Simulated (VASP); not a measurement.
SnTe2 (distorted fluorite): one PBE single-point calculation in two programs

```
Sn Te
1.0
     0.03010    3.67050    3.76220
     3.67640    0.03590    3.75640
     3.80660    3.79500   -0.09440
Sn Te
1 2
Direct
  0.00560 0.99990 0.99770
  0.25370 0.24630 0.24110
  0.73840 0.74930 0.75360
```

The two codes use different PAW datasets and cutoffs. VASP's cell holds 26 valence electrons and the unnamed code's 46. The unnamed code's stress includes a Pulay correction; VASP's doesn't.

Cutoffs: 520 eV in VASP, 420 eV in the unnamed code. k meshes: 6×6×6 and 6×6×6.

```tsv
	VASP	unnamed code
gap between bands v and c on the k mesh	-1.63 eV (bands overlap: a metal)	-1.63 eV (bands overlap: a metal)
least direct gap on the k mesh	0.01 eV	0.01 eV
pressure	-0.6 GPa	-0.6 GPa
largest force	0.22 eV/Å	0.22 eV/Å
```

Forces (eV/Å), VASP:

```json
{"atom": "Sn", "Fx": "0.000", "Fy": "-0.063", "Fz": "-0.082"}
{"atom": "Te", "Fx": "0.084", "Fy": "0.016", "Fz": "-0.115"}
{"atom": "Te", "Fx": "-0.084", "Fy": "0.047", "Fz": "0.197"}
```

unnamed code:

```tsv
atom	Fx	Fy	Fz
Sn	0.000	-0.063	-0.082
Te	0.083	0.015	-0.115
Te	-0.084	0.047	0.197
```
